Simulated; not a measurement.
# LaTiO3 (perovskite): equation of state

One table from this session's results is given with a row withheld; the runs are named, their logs left out.

Computed with an electronic-structure code (DFT r²SCAN, scalar-relativistic, plane waves, PAW, unless a step's input says otherwise).

2 further runs of the same task are left out: 1 that didn't finish, 1 set aside as unsound or not needed.

## Starting point

It takes space group Pm-3m (No. 221, cubic). The conventional cell has a = 3.933 Å, b = 3.933 Å, c = 3.933 Å, α = 90.00°, β = 90.00°, γ = 90.00°. La (site symmetry m-3m) is surrounded by 12 O at 2.78 Å. Ti (site symmetry m-3m) has 6 O at 1.97 Å as nearest neighbours. O (site symmetry 4/mmm) has 2 Ti at 1.97 Å and 4 La at 2.78 Å as nearest neighbours.

Coordinates:

```
La Ti O
1.0
     3.93258    0.00000    0.00000
     0.00000    3.93258    0.00000
     0.00000    0.00000    3.93258
La Ti O
1 1 3
Direct
  0.00000 0.00000 0.00000
  0.50000 0.50000 0.50000
  0.00000 0.50000 0.50000
  0.50000 0.50000 0.00000
  0.50000 0.00000 0.50000
```

An earlier run at r²SCAN left this cell at 12.164 Å³/atom and 0.00 GPa (8×8×8 mesh).

Volume factors to run: 0.980, 1.020, 0.960, 1.040, 1.070.

The first run:

input.yaml

```yaml
crystal:
  lattice:
    - [3.9061871742, 0.0, 0.0]
    - [0.0, 3.9061871742, 0.0]
    - [0.0, 0.0, 3.9061871742]
  atoms:
    - { symbol: La, position: [0.0, 0.0, 0.0] }
    - { symbol: Ti, position: [0.5, 0.5, 0.5], spin: 0.05 }
    - { symbol: O, position: [0.0, 0.5, 0.5] }
    - { symbol: O, position: [0.5, 0.5, 0.0] }
    - { symbol: O, position: [0.5, 0.0, 0.5] }
basis:
  ecutwfc: 500
  ecutrho_ratio: 4
kpoints:
  mp_grid: { grid: [8, 8, 8] }
hamiltonian:
  xc: r2scan
scf:
  occupations: { method: gaussian, width: 0.05 }
output:
  forces: true
  stress: true
  eigenvalues: true
  populations: true
magnetization:
  spin_polarized: true
```

On the command line:

```bash
> dft run input.yaml --threads 4 --pin off --max-ram 8192MiB --backend cpu --events-out ev --progress --plain --runs-dir out
```

Steps of the session up to this table: Volume × 0.980; Scaling the volume by 1.020; At 0.960 of the relaxed volume; At 1.040 of the relaxed volume; Scaling the volume by 1.070.

One of the session's tables, all rows but one given; the rest of the session is left out.

It belongs to the step «Energy and pressure against volume». 

| volume (Å³/atom) | energy (meV/atom) | pressure (GPa) |
| --- | --- | --- |
| 11.677 | 13.00 | 8.90 |
| 11.920 | 3.13 | 4.21 |
| 12.164 | 0.00 | 0.00 |
| 12.407 | 2.93 | -3.78 |
| 12.650 | ? | ? |
| 13.015 | 32.75 | -11.61 |

Q: Estimate the row for volume (Å³/atom) = 12.650 from the others.

Worked estimate for «energy (meV/atom)». A straight line through the neighbours (12.407, 2.93) and (13.015, 32.75) gives 2.93 + (32.75 − 2.93) × (12.650 − 12.407) / (13.015 − 12.407) = 14.85; a parabola fitted to 3 rows on both sides gives 10.99.

As computed: energy (meV/atom): 11.26; pressure (GPa): -7.17. In «energy (meV/atom)» the line misses by +3.59 and the parabola by -0.27.

To keep in mind: Warnings in the runs' records: stability check not made, seeded moment not kept.

Timing: 6 of the runs behind this (r2SCAN single point; inputs of 5 atoms) took 11 to 64 s of wall time each (median 12 s), on 4 threads of Arm Neoverse V1. The hosts were shared, and the program was a development build.
